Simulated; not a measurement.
The calculation used DFT PBE, scalar-relativistic, plane waves, PAW. All cells share a 420 eV cutoff and Γ-centred k meshes spaced at most about 0.3 Å⁻¹ (about 0.25 or finer for metals, 2π included). No spin polarisation.

These are static total energies at zero pressure.

Problem. Which of these relaxed structures of ZrGe4Mo is the lowest in energy?
A.

```
CELL_PARAMETERS angstrom
3.09766 0.00000 0.00000
-1.54883 2.68265 0.00000
0.00000 0.00000 12.98736
ATOMIC_POSITIONS crystal
Zr 0.66667 0.33333 0.50000
Ge 0.33333 0.66667 0.67714
Ge 0.00000 0.00000 0.84958
Ge 0.00000 0.00000 0.15042
Ge 0.33333 0.66667 0.32286
Mo 0.66667 0.33333 0.00000
```

B.

```
CELL_PARAMETERS angstrom
3.10714 0.00000 0.00000
-1.55357 2.69086 0.00000
0.00000 0.00000 12.94402
ATOMIC_POSITIONS crystal
Zr 0.00000 0.00000 0.00000
Ge 0.66667 0.33333 0.82233
Ge 0.66667 0.33333 0.35150
Ge 0.33333 0.66667 0.64850
Ge 0.33333 0.66667 0.17767
Mo 0.00000 0.00000 0.50000
```

C.

```
CELL_PARAMETERS angstrom
0.00000 3.77773 3.77773
3.77773 0.00000 3.77773
3.77773 3.77773 0.00000
ATOMIC_POSITIONS crystal
Zr 0.00000 0.00000 0.00000
Ge 0.37540 0.87380 0.37540
Ge 0.37540 0.37540 0.87380
Ge 0.87380 0.37540 0.37540
Ge 0.37540 0.37540 0.37540
Mo 0.75000 0.75000 0.75000
```

Solution. B. The next of these, A, lies 12 meV/atom higher. Forms: B P-3m1; A P-6m2; C F-43m. Counting Ge atoms around Mo and Zr (those within 1.25 times the shortest such distance or 1.15 times the sum of covalent radii, 1.27 where that leaves under three): B has Zr 6, Mo 6; A has Zr 6, Mo 6; C has Zr 12, Mo 12. All come from invented guesses.

The k mesh leaves some 4 meV/atom of noise in the energy of each metallic cell. Cells relaxed within their symmetry can be saddle points. Some candidate types were left out of the draw beforehand, so a known form may be missing.
